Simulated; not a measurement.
Level of theory: DFT PBE, scalar-relativistic, plane waves, PAW. All cells share a 420 eV cutoff and Γ-centred k meshes spaced at most about 0.3 Å⁻¹ (about 0.25 or finer for metals, 2π included). No spin polarisation.

Temperature and zero-point effects are left out.

Two forms of YLu₂F₃ were relaxed alike.

1.

```
Y Lu F
1.0
     7.32613    0.00000    0.00000
    -3.66307    6.34462    0.00000
     0.00000    0.00000    7.10643
Y Lu F
1 2 3
Direct
  0.00000 0.00000 0.00000
  0.66667 0.33333 0.00000
  0.66667 0.33333 0.50000
  0.83285 0.16715 0.00000
  0.83285 0.66569 0.00000
  0.33431 0.16715 0.00000
```

2.

```
Y Lu F
1.0
     2.86558    1.65444    4.72152
    -2.86558    1.65444    4.72152
     0.00000   -3.30889    4.72152
Y Lu F
1 2 3
Direct
  0.50000 0.50000 0.50000
  0.22653 0.22653 0.22653
  0.77347 0.77347 0.77347
  0.00000 0.50000 0.50000
  0.50000 0.50000 0.00000
  0.50000 0.00000 0.50000
```

Problem. Which is lower in energy, and by how much?

Solution. Cell 2 is lower, by 0.48 eV/atom. Cell 1 has space group P-6m2 (No. 187), 55.1 Å³/atom and no gap on its mesh; cell 2 has space group R-3m (No. 166), 22.4 Å³/atom and no gap. Counting F atoms around Lu and Y (those within 1.25 times the shortest such distance or 1.15 times the sum of covalent radii, 1.27 where that leaves under three; the shortest distance is added where it exceeds 1.18 times the sum of covalent radii; a slash parts the counts of unlike sites), cell 1 has Y 3, Lu 3/6 from 4.1 Å and cell 2 has Y 6, Lu 3. The denser one is the lower, and pressure would at first widen the difference. Both come from invented guesses.

Cells relaxed within their symmetry can be saddle points.
